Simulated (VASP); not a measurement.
The system is NiSe.

```
Ni Se
1.0
     3.55539    0.00000    0.00000
    -1.77770    3.07906    0.00000
     0.00000    0.00000    3.46989
Ni Se
1 1
Direct
  0.00000 0.00000 0.00000
  0.66667 0.33333 0.50000
```

Measurements of this composition are mostly on another form, of space group No. 194.

Base run:

- Program: VASP 6.6.1
- Functional: PBEsol
- Potentials or basis: VASP PAW PBE potentials, release 64 (Ni, Se)
- Cutoff: 520 eV
- k mesh: 6 × 6 × 6
- Occupations: gaussian, width 0.05 eV
- Spin: collinear spin, ferromagnetic start
- Starting moments: [1.0, 0.0] μB
- Fixed moment: 3 μB
- Hubbard terms: Ni d U = 6 eV

Its results: pressure -1.2 GPa; net moment 3.00 μB per cell; site moments Ni +1.96; Se +0.54 μB.

Question: The run is repeated on the same cell with these changes: fixed moment from 3 μB to none. What comes out?

Answer: Pressure -9.3 GPa; net moment 1.66 μB per cell; site moments Ni +1.43; Se +0.16 μB.

Caveats: the PAW data sets were made with another functional, which shifts forces and pressure a little; a cell with one magnetic atom can't hold antiferromagnetic order, which such compounds often take; the moment is held away from its start (some runs); the total moment is fixed, so each spin has its own Fermi level (some runs).

Of two timed runs behind this (PBEsol+U single point; inputs of 2 atoms), the shorter needed 34 s of wall time and the longer 54 s, on one MPI rank of Intel Xeon 6975P-C (Granite Rapids). Launch command: `mpirun -np 1 vasp_std > vasp.out`. The hosts were shared, so the times are rough.
